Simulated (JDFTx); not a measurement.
Input of a JDFTx 1.7.0 (patched build) run:

Contents of TaP.in:

```
lattice \
    0.0000000000     5.2661564833     5.2661564833 \
    5.2661564833     0.0000000000     5.2661564833 \
    5.2661564833     5.2661564833     0.0000000000
coords-type Lattice
ion Ta     0.0000000000     0.0000000000     0.0000000000 1
ion P      0.7500000000     0.7500000000     0.7500000000 1

ion-species pseudo/Ta.upf
ion-species pseudo/P.upf
elec-cutoff 29 232
elec-ex-corr gga-PBE
kpoint-folding 8 8 8
elec-smearing Fermi 0.0018374661
elec-n-bands 15
electronic-SCF nIterations 100 energyDiffThreshold 1e-09
electronic-minimize nIterations 30 energyDiffThreshold 1e-7
converge-empty-states yes
forces-output-coords Cartesian

dump-name run.$VAR
dump End Ecomponents EigStats BandEigs Kpoints Forces Stress
```

Potentials or basis: PseudoDojo-SR-PBE-0.5-standard with smoothed tails.

Run with:

```sh
$ jdftx -c 1 -i TaP.in -o TaP.out
```

**Question.** What does it give for the Loewdin charges?

**Answer.** Ta +0.39; P -0.25 e.

**Question.** What does it give for the band gap on the k mesh?

**Answer.** None (metal or under the smearing width).

**Question.** Predict the pressure.

**Answer.** 0.0 GPa.

 The run has no spin-orbit coupling, so splittings on Ta are missing.

Run time: the PBE single point behind this (2 atoms in its input) took 62 s of wall time on one thread of Arm Neoverse V1. The host was shared, so the time is rough.
